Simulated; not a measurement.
# ZrNb2B4 under compression: one row to predict

The cell was found from a proposed guess, not taken from experiment.

Computed with an electronic-structure code, DFT PBE, scalar-relativistic, plane waves, PAW. The final run on the 7-atom cell used 420 eV, a Γ-centred 14×14×14 mesh, 0.10 eV smearing and no spin polarisation.

```cif
data_structure
_symmetry_space_group_name_H-M 'Immm'
_symmetry_Int_Tables_number 71
_cell_length_a 3.1776
_cell_length_b 3.3868
_cell_length_c 14.2465
_cell_angle_alpha 90.000
_cell_angle_beta 90.000
_cell_angle_gamma 90.000
_cell_volume 153.32
loop_
_atom_site_label
_atom_site_type_symbol
_atom_site_symmetry_multiplicity
_atom_site_Wyckoff_symbol
_atom_site_fract_x
_atom_site_fract_y
_atom_site_fract_z
_atom_site_occupancy
Zr1 Zr 2 b 0.50000 0.00000 0.00000 1
Nb1 Nb 4 i 0.00000 0.00000 0.81385 1
B1 B 4 j 0.50000 0.00000 0.56569 1
B2 B 4 i 0.00000 0.00000 0.63387 1
```

The cell was set to several volumes, with shape and atoms relaxed at each where symmetry leaves them free. Pressure is positive in compression, and energies count from the lowest row. No row has a gap on its mesh.

```tsv
row	V (Å³/atom)	P (GPa)	ΔE (meV/atom)
1	9.637	41.85	154.3
2	9.966	?	?
3	10.294	17.77	34.6
4	10.623	8.21	8.2
5	10.952	0.00	0.0
6	11.280	-7.06	7.4
7	11.609	-13.12	28.3
8	12.047	-19.88	73.8
```

Task: Find B = −V·ΔP/ΔV from rows 4 and 6 and from rows 1 and 3, and from the two its slope B′ and its value B0 at zero pressure.

Result: Rows 4 and 6 give −(10.623 + 11.280)/2 × (-7.06 − (8.21))/(11.280 − 10.623) = 254.5 GPa at a mean pressure of 0.58 GPa. Rows 1 and 3 give −(9.637 + 10.294)/2 × (17.77 − (41.85))/(10.294 − 9.637) = 365.2 GPa at a mean pressure of 29.81 GPa. So B′ = (365.2 − 254.5)/(29.81 − (0.58)) = 3.79 and B0 = 254.5 − 3.79 × (0.58) = 252.3 GPa. A third-order Birch–Murnaghan fit to all the energies gives B0 = 253.3 GPa and B′ = 4.0.

Task: Estimate the pressure and energy of row 2.

Result: From row 5, V0 = 10.952 × (1 + (0.00)/252.3) = 10.952 Å³/atom. Murnaghan's form P = (B0/B′)·[(V0/V)^B′ − 1] gives (252.3/3.79) × [(10.952/9.966)^3.79 − 1] = 28.61 GPa; the computed pressure is 28.89 GPa, so the estimate is off by -0.28 GPa. The work of compression from row 3, with the mean of the two pressures, gives ΔE = 34.6 + (28.61 + 17.77)/2 × (10.294 − 9.966)/160.2 × 1000 = 82.1 meV/atom (1 eV/Å³ = 160.2 GPa); the computed value is 82.1 meV/atom.

All volumes keep the k mesh of the relaxed cell. A later test with randomly moved atoms came back to the same energy, though modes that don't fit the test's cell weren't probed.

Wall-clock times with 7 atoms in the input, where recorded: PBE cell relaxation (2 runs), 50 s to 5.4 min each; PBE fixed-volume relaxation (7 runs), 2.8 to 5.1 min each. They ran on one thread of Intel Xeon Platinum 8488C (Sapphire Rapids). Launch command: `dft run input.yaml --threads 1 --pin off --max-ram 2560MiB --backend cpu --events-out ev --progress --plain --runs-dir out`. This isn't a like-for-like benchmark. The hosts were shared, so the times are rough. The program was a development build.
